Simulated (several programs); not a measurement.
Many methods on one cell: AsBi (buckled honeycomb monolayer)

AsBi as a buckled honeycomb monolayer, relaxed with r2SCAN in the unnamed code, was computed with several methods. The sheet's in-plane cell has a = 3.969 Å, b = 3.969 Å (γ = 120.0°), and its outermost atoms lie 1.53 Å apart along the normal. Around As lie 3 Bi at 2.75 Å; around Bi lie 3 As at 2.75 Å. No spin polarisation and no zero-point or thermal motion; the cell was built from a prototype and may be hypothetical.

```xyz
2
Lattice="3.9686 0.0000 0.0000 -1.9843 3.4369 0.0000 0.0000 0.0000 26.7185" Properties=species:S:1:pos:R:3 pbc="T T F"
As    0.0000    2.2913    8.4653
Bi    1.9843    1.1456    9.9939
```
The sheet repeats along a and b alone.

Gaps and times are for a single point on this cell. Times are rough, from shared hosts (Arm Neoverse V2), and each method has its own mesh and cell size. PM6 (MOPAC), PM7 (MOPAC), GFN1-xTB (tblite), GFN2-xTB (tblite) treat a cluster of cells at its zone centre, which samples few k points: where these miss a band edge, the gap comes out too large for that reason alone. Gaps from k meshes are read at a limited set of points (mesh, symmetry points, PBE's band edges), so each method's own least gap may be somewhat smaller. xTB and the PM methods were fitted mostly to molecules, and can miss a solid's gap by electronvolts. Minimal bases can be far off for gaps. Times of the plane-wave ladder aren't listed, since it ran on unlike processors and cards. GLLB-SC's gap includes the derivative discontinuity. d marks a direct gap, i an indirect one (no mark: not told apart).

```json
{"method": "PM6 (MOPAC)", "kind": "semi-empirical", "gap (eV)": "5.72", "atoms computed": "cluster", "processor time": "–"}
{"method": "GFN1-xTB (tblite)", "kind": "tight binding", "gap (eV)": "2.27", "atoms computed": "cluster", "processor time": "–"}
{"method": "GFN2-xTB (tblite)", "kind": "tight binding", "gap (eV)": "2.65", "atoms computed": "cluster", "processor time": "–"}
{"method": "PM7 (MOPAC)", "kind": "semi-empirical", "gap (eV)": "3.84", "atoms computed": "cluster", "processor time": "–"}
{"method": "light PBE (260 eV and a coarse mesh)", "kind": "light plane-wave", "gap (eV)": "1.09 d", "atoms computed": "2", "processor time": "3.1 s"}
{"method": "PBE/single zeta (GPAW)", "kind": "small basis", "gap (eV)": "1.21 d", "atoms computed": "2", "processor time": "–"}
{"method": "PBE", "kind": "semilocal", "gap (eV)": "1.13 d", "atoms computed": "2", "processor time": "–"}
{"method": "LDA", "kind": "semilocal", "gap (eV)": "1.03 d", "atoms computed": "2", "processor time": "–"}
{"method": "PBE+SOC", "kind": "semilocal", "gap (eV)": "0.77 d", "atoms computed": "2", "processor time": "–"}
{"method": "r2SCAN", "kind": "semilocal", "gap (eV)": "1.47 d", "atoms computed": "2", "processor time": "–"}
{"method": "GLLB-SC (GPAW)", "kind": "model potential", "gap (eV)": "1.92", "atoms computed": "2", "processor time": "–"}
{"method": "PBE0", "kind": "hybrid", "gap (eV)": "2.31 d", "atoms computed": "2", "processor time": "–"}
{"method": "HSE06", "kind": "hybrid", "gap (eV)": "1.70 d", "atoms computed": "2", "processor time": "–"}
```

Against HSE06 (1.70 eV) and with closed or daggered gaps left aside, the nearest gap at the points sampled is that of GLLB-SC (GPAW) (+0.22 eV) and the farthest that of PM6 (MOPAC) (+4.02 eV). HSE06 is only a yardstick of convenience, and nearness to it can be luck.

Only the rows marked +SOC include spin-orbit coupling.
